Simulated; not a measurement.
**CrB-type YSi**

Computed with an electronic-structure code (plane waves, PAW, 420 eV cutoff): PBE, scalar-relativistic, no spin polarisation, Γ-centred 10×10×8 mesh, 0.05 eV Gaussian smearing. The datasets are the program's generated set soft_2.

```cif
data_structure
_symmetry_space_group_name_H-M 'P 1'
_symmetry_Int_Tables_number 1
_cell_length_a 5.7031
_cell_length_b 5.7031
_cell_length_c 3.8331
_cell_angle_alpha 90.000
_cell_angle_beta 90.000
_cell_angle_gamma 135.905
_cell_volume 86.76
loop_
_atom_site_label
_atom_site_type_symbol
_atom_site_fract_x
_atom_site_fract_y
_atom_site_fract_z
_atom_site_occupancy
Y1 Y 0.85939 0.14061 0.25000 1
Y2 Y 0.14061 0.85939 0.75000 1
Si1 Si 0.57594 0.42406 0.25000 1
Si2 Si 0.42406 0.57594 0.75000 1
```

The cell came from substitution into a structure type; whether the compound takes it is for experiment to say.

**Question.** Which orbitals carry the states at the Fermi level, and how many states are there?

**Answer.** Within 0.1 eV of it: Y 4d 80 %, Si 3p 17 % (shares among the projected shells). The density of states at the Fermi level is about 2.3 states/eV per cell, averaged over 0.3 eV.

Density of states (tetrahedra, averaged over 0.5 eV; states/eV per cell of 4 atoms; energy in eV from the Fermi level; projections on Löwdin-orthogonalised atomic orbitals, summed over sites):

| E | total | Y 4d | Si 3p | Si 3s | Y 5s | Y 4p |
| --- | --- | --- | --- | --- | --- | --- |
| -7.60 | 0.51 | 0.10 | 0.11 | 0.29 | 0.01 | 0.01 |
| -7.10 | 0.51 | 0.10 | 0.10 | 0.29 | 0.01 | 0.01 |
| -6.60 | 0.70 | 0.13 | 0.13 | 0.37 | 0.04 | 0.01 |
| -6.10 | 1.47 | 0.30 | 0.27 | 0.73 | 0.13 | 0.02 |
| -5.60 | 0.74 | 0.14 | 0.17 | 0.35 | 0.05 | 0.01 |
| -5.10 | 0.07 | 0.01 | 0.02 | 0.03 | 0.00 | 0.00 |
| -4.60 | 0.28 | 0.04 | 0.16 | 0.01 | 0.04 | 0.00 |
| -4.10 | 1.22 | 0.20 | 0.74 | 0.06 | 0.17 | 0.02 |
| -3.60 | 1.94 | 0.38 | 1.23 | 0.08 | 0.19 | 0.03 |
| -3.10 | 2.37 | 0.52 | 1.55 | 0.09 | 0.14 | 0.04 |
| -2.60 | 2.21 | 0.60 | 1.37 | 0.07 | 0.12 | 0.03 |
| -2.10 | 4.25 | 1.22 | 2.66 | 0.10 | 0.15 | 0.08 |
| -1.60 | 2.41 | 0.99 | 1.30 | 0.03 | 0.03 | 0.04 |
| -1.10 | 1.32 | 0.84 | 0.39 | 0.02 | 0.03 | 0.01 |
| -0.60 | 2.28 | 1.59 | 0.49 | 0.03 | 0.07 | 0.02 |
| -0.10 | 2.34 | 1.76 | 0.40 | 0.01 | 0.05 | 0.02 |
| 0.40 | 1.95 | 1.52 | 0.27 | 0.02 | 0.05 | 0.01 |
| 0.90 | 1.77 | 1.27 | 0.27 | 0.07 | 0.04 | 0.00 |
| 1.40 | 2.10 | 1.43 | 0.37 | 0.10 | 0.06 | 0.00 |
| 1.90 | 2.53 | 1.75 | 0.41 | 0.10 | 0.09 | 0.01 |
| 2.40 | 3.68 | 2.37 | 0.53 | 0.23 | 0.24 | 0.01 |
| 2.90 | 4.06 | 2.64 | 0.48 | 0.33 | 0.24 | 0.01 |
| 3.40 | 4.16 | 2.81 | 0.47 | 0.31 | 0.23 | 0.01 |
| 3.90 | 3.50 | 2.30 | 0.47 | 0.27 | 0.17 | 0.01 |
| 4.40 | 3.84 | 2.49 | 0.60 | 0.20 | 0.21 | 0.00 |
| 4.90 | 4.92 | 2.94 | 0.84 | 0.27 | 0.39 | 0.00 |
| 5.40 | 4.27 | 2.20 | 0.83 | 0.22 | 0.39 | 0.00 |
| 5.90 | 3.48 | 1.53 | 0.79 | 0.13 | 0.34 | 0.00 |

Run time: the PBE single point behind this (4 atoms in its input) needed 44 s of wall time on 2 threads of Arm Neoverse V2, with a peak memory of 0.85 GiB. Command: `dft run input.yaml --threads 2 --pin off --max-ram 2662MiB --backend cpu --events-out ev --progress --plain --runs-dir out`. The host was shared, and the program was a development build.
